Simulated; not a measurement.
A plane-wave DFT run (scalar-relativistic PAW potentials unless the input names others): input and command.

```yaml
crystal:
  lattice:
    - [0.0, 3.3009641686, 3.3009641686]
    - [3.3009641686, 0.0, 3.3009641686]
    - [3.3009641686, 3.3009641686, 0.0]
  atoms:
    - { symbol: Ta, position: [0.5, 0.5, 0.5] }
    - { symbol: Ta, position: [0.25, 0.25, 0.25] }
    - { symbol: Ta, position: [0.75, 0.75, 0.75] }
    - { symbol: Au, position: [0.0, 0.0, 0.0] }
basis:
  ecutwfc: 420
kpoints:
  mp_grid: { grid: [12, 12, 12] }
hamiltonian:
  xc: pbe
scf:
  occupations: { method: fermi_dirac, width: 0.3 }
  n_extra_bands: 0
  max_iter: 100
output:
  forces: true
  eigenvalues: true
  stress: true
```

```bash
dft run input.yaml --threads 1 --pin off --max-ram 2560MiB --backend cpu --events-out ev --progress --plain --runs-dir out
```

Q: What will the program do with this input?

A: The program refuses it, because of too few bands (scf.n_extra_bands: not typed → 0). Also changed, but not at fault: scf.occupations: {"method": "gaussian", "width": 0.1} → {"method": "fermi_dirac", "width": 0.3}. With the sound run's settings it is accepted.

Abridged log:
```
Error: inconsistent input (scf.n_extra_bands, scf.occupations.method): n_bands = 29 leaves no empty band above the 29 bands per channel that the deck's 58 electrons occupy, and the occupations search for the Fermi level (a smearing at a finite width, or tetrahedra): a level found among occupied bands alone can fill a metal as an insulator; raise scf.n_extra_bands until at least 30 bands are solved (omitted, it auto-derives to 38) (see scf.n_extra_bands in the input reference)
```